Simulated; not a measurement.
System: CsMnF₃, 5 atoms in the cell.

```
Mn Cs F
1.0
     4.39774    0.00288   -0.00942
     0.00288    4.48460   -0.06400
    -0.00942   -0.06400    4.34097
Mn Cs F
1 1 3
Direct
  0.94585 0.44468 0.08795
  0.43964 0.96439 0.58480
  0.44762 0.44103 0.06253
  0.95702 0.95147 0.09631
  0.94120 0.46720 0.61526
```

Level of theory: PBE+U, plane waves, PAW datasets (generated soft set 1) (development build).

Cutoff 420 eV; k-mesh 2×2×2 Γ-centred; Fermi–Dirac smearing of 0.15 eV; starting moments Mn1 5 μB; no spin–orbit coupling; U(eff) = 4 eV on Mn d (Dudarev, default projectors).

As given, the pressure is 0.93 GPa.

```csv
atom,Fx (eV/Å),Fy (eV/Å),Fz (eV/Å),moment (μB)
Mn1,0.009,0.133,0.390,4.19
Cs2,0.092,-0.185,-0.014,0.00
F3,-0.013,0.103,0.347,0.04
F4,-0.106,0.030,0.061,0.04
F5,0.021,-0.080,-0.785,0.04
```
Site moments are counted near each atom and needn't add up to the net moment.

(1) The cell is scaled to 98 % of its volume at fixed fractional coordinates. What happens?

## Answers

(1) The pressure goes up by 1.28 GPa to 2.21 GPa, a clamped-ion bulk modulus of about 63 GPa at this volume, and the free energy changes by +3.2 meV/atom.

| atom | Fx (eV/Å) | Fy (eV/Å) | Fz (eV/Å) | moment (μB) |
| --- | --- | --- | --- | --- |
| Mn1 | 0.012 | 0.142 | 0.471 | 4.17 |
| Cs2 | 0.101 | -0.198 | -0.021 | 0.00 |
| F3 | -0.017 | 0.114 | 0.354 | 0.04 |
| F4 | -0.111 | 0.016 | 0.061 | 0.04 |
| F5 | 0.019 | -0.071 | -0.865 | 0.04 |
Site moments are counted near each atom and needn't add up to the net moment.

The stress includes the program's correction for the finite plane-wave basis.

The k-mesh is coarse, so these values belong to this mesh and can lie far from the converged ones. The cell is a model and need not be the structure known for this compound. With open shells the self-consistent state may not be the lowest one.
